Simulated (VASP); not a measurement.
Crystal: WBr6.

```
W Br
1.0
     3.36559    1.94312    6.12094
    -3.36559    1.94312    6.12094
     0.00000   -3.88624    6.12094
W Br
1 6
Direct
  0.00000 0.00000 0.00000
  0.22100 0.91816 0.63140
  0.63140 0.22100 0.91816
  0.08184 0.36860 0.77900
  0.36860 0.77900 0.08184
  0.77900 0.08184 0.36860
  0.91816 0.63140 0.22100
```

The cell was built by a generator and needn't be a form met in nature.

```yaml
Program: VASP 6.6.1
Task: relaxation of cell and atoms
Functional: PBE
Potentials_or_basis: VASP PAW PBE potentials, release 64 (W_sv, Br)
Cutoff: 520 eV
k_mesh: 3 × 3 × 3
Occupations: gaussian, width 0.15 eV
Spin: no spin polarisation
```

At the start: pressure 2.7 GPa; volume 34.31 Å³/atom.

Problem. How do energy, volume and symmetry change on relaxing?

Solution. Over 3 steps the energy falls by 15.0 meV/atom and the volume is 35.59 Å³/atom (+3.7 %); space group R-3 (No. 148, to 0.05 Å).

Step by step:
| step | energy change (eV) | largest force (eV/Å) | pressure (GPa) | volume (Å³) |
| --- | --- | --- | --- | --- |
| 1 | 0.0000 | 0.7389 | 2.70 | 240.18 |
| 2 | 0.0466 | 0.8394 | -2.53 | 260.82 |
| 3 | -0.1051 | 0.0430 | 0.04 | 249.10 |

Final structure:
```
W Br
1.0
     3.40723    1.96717    6.19419
    -3.40723    1.96717    6.19419
     0.00000   -3.93433    6.19419
W Br
1 6
Direct
  0.00000 0.00000 0.00000
  0.22250 0.91762 0.62894
  0.62894 0.22250 0.91762
  0.08238 0.37106 0.77750
  0.37106 0.77750 0.08238
  0.77750 0.08238 0.37106
  0.91762 0.62894 0.22250
```

The PBE cell relaxation behind this (7 atoms in its input) needed 59 s of wall time on one MPI rank of Intel Xeon Platinum 8488C (Sapphire Rapids). Launch command: `mpirun -np 1 vasp_std > vasp.out`. The host was shared with other jobs.
